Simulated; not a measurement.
All numbers below come from an electronic-structure code, DFT PBE, scalar-relativistic, plane waves, PAW. All cells share a 420 eV cutoff and Γ-centred k meshes spaced at most about 0.3 Å⁻¹ (about 0.25 or finer for metals, 2π included). No spin polarisation.

These are static total energies at zero pressure.

**Question.** Which of these relaxed structures of Li3GeN2 is the lowest in energy?
A.

```
CELL_PARAMETERS angstrom
4.93272 0.00000 0.00000
0.00000 4.93272 0.00000
0.00000 0.00000 4.93272
ATOMIC_POSITIONS crystal
Li 0.00000 0.50000 0.00000
Li 0.50000 0.00000 0.00000
Li 0.50000 0.50000 0.00000
Li 0.00000 0.50000 0.50000
Li 0.50000 0.00000 0.50000
Li 0.00000 0.00000 0.50000
Ge 0.00000 0.00000 0.00000
Ge 0.50000 0.50000 0.50000
N 0.25000 0.75000 0.75000
N 0.75000 0.25000 0.75000
N 0.75000 0.75000 0.25000
N 0.25000 0.25000 0.25000
```

B.

```
CELL_PARAMETERS angstrom
4.22360 -3.06455 0.00000
4.22360 3.06455 0.00000
-1.04812 0.00000 5.10898
ATOMIC_POSITIONS crystal
Li 0.46816 0.03279 0.97422
Li 0.00950 0.00950 0.50053
Li 0.53352 0.00539 0.42601
Li 0.55742 0.55742 0.10700
Li 0.00539 0.53352 0.42601
Li 0.03279 0.46816 0.97422
Ge 0.97777 0.97777 0.00930
Ge 0.52428 0.52428 0.61960
N 0.80410 0.80410 0.17263
N 0.21016 0.70129 0.77925
N 0.70129 0.21016 0.77925
N 0.17647 0.17647 0.23219
```

C.

```
CELL_PARAMETERS angstrom
2.35444 -2.46610 0.00000
2.35444 2.46610 0.00000
0.00000 0.00000 6.99759
ATOMIC_POSITIONS crystal
Li 0.00000 0.00000 0.20250
Li 0.50000 0.50000 0.44689
Li 0.50000 0.50000 0.84900
Ge 0.00000 0.00000 0.63706
N 0.37861 0.62139 0.14818
N 0.62139 0.37861 0.14818
```

**Answer.** B. The next of these, A, lies 142 meV/atom higher. Forms: B Cm; A Pn-3m; C Cmm2. C holds N–N pairs (shortest 1.20 Å) (bonds between like non-metal atoms; other contacts aren't counted). Origin: A and C, invented; B, invented, then shaken at random and relaxed again.

In Cmm2 an odd number of electrons in the primitive cell allows no gap without spin; a larger cell or a magnetic state could open one. Cells relaxed within their symmetry can be saddle points. Some structure types and database cells were kept out of the candidates from the start, so a known form may be missing.
